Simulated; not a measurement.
6 insulators and semiconductors (one withheld from the table), relaxed with r2SCAN and computed, in order of their electronic dielectric constant. No spin polarisation and no zero-point or thermal motion.

```json
{"solid": "KCl (rocksalt)", "mean ε∞, r2SCAN": "2.2", "gap, r2SCAN (eV)": "5.83", "gap, HSE06 (eV)": "6.51", "gap, PBE0 (eV)": "7.24", "PBE0 − HSE06 (eV)": "+0.73"}
{"solid": "Al2O3 (corundum)", "mean ε∞, r2SCAN": "3.1", "gap, r2SCAN (eV)": "7.14", "gap, HSE06 (eV)": "8.11", "gap, PBE0 (eV)": "8.86", "PBE0 − HSE06 (eV)": "+0.75"}
{"solid": "MgH2 (rutile)", "mean ε∞, r2SCAN": "3.6", "gap, r2SCAN (eV)": "4.38", "gap, HSE06 (eV)": "4.84", "gap, PBE0 (eV)": "5.57", "PBE0 − HSE06 (eV)": "+0.73"}
{"solid": "PbZrO3 (cubic perovskite)", "mean ε∞, r2SCAN": "6.2", "gap, r2SCAN (eV)": "2.85", "gap, HSE06 (eV)": "3.48", "gap, PBE0 (eV)": "4.15", "PBE0 − HSE06 (eV)": "+0.67"}
{"solid": "AlAs (zincblende)", "mean ε∞, r2SCAN": "8.2", "gap, r2SCAN (eV)": "1.81", "gap, HSE06 (eV)": "2.09", "gap, PBE0 (eV)": "2.75", "PBE0 − HSE06 (eV)": "+0.66"}
```

Q: BaZrO3 (cubic perovskite) has a = 4.205 Å and an r2SCAN gap of 3.73 eV. Estimate its row.

A:
```tsv
solid	mean ε∞, r2SCAN	gap, r2SCAN (eV)	gap, HSE06 (eV)	gap, PBE0 (eV)	PBE0 − HSE06 (eV)
BaZrO3 (cubic perovskite)	4.5	3.73	4.69	5.44	+0.75
```

HSE06 opens the r2SCAN gap by 0.28 to 0.97 eV; the correlation with 1/ε∞ is 0.41, and six solids can't settle a trend.

Spin-orbit coupling is left out; in compounds of Pb, Bi, Tl or Hg it can lower a gap by up to about 1 eV, split its edges or invert the bands.

The meshes of the hybrids are coarse, so their gaps aren't converged to the digits shown.

Timing: 47 timed runs behind this (inputs of 2 to 10 atoms) took 0.8 to 75 s of wall time each (median 7.9 s), on 2 to 4 threads of various Arm Neoverse and Intel Xeon processors. Of these: PBE band structure (6 runs), 0.8 to 3.1 s each; PBE relaxation (6 runs), 1.7 to 13 s each; r2SCAN relaxation (6 runs), 4.2 to 20 s each; PBE0 single point (6 runs), 17 to 51 s each. Each time covers all that its run computed. The hosts were shared, and the program was a development build.
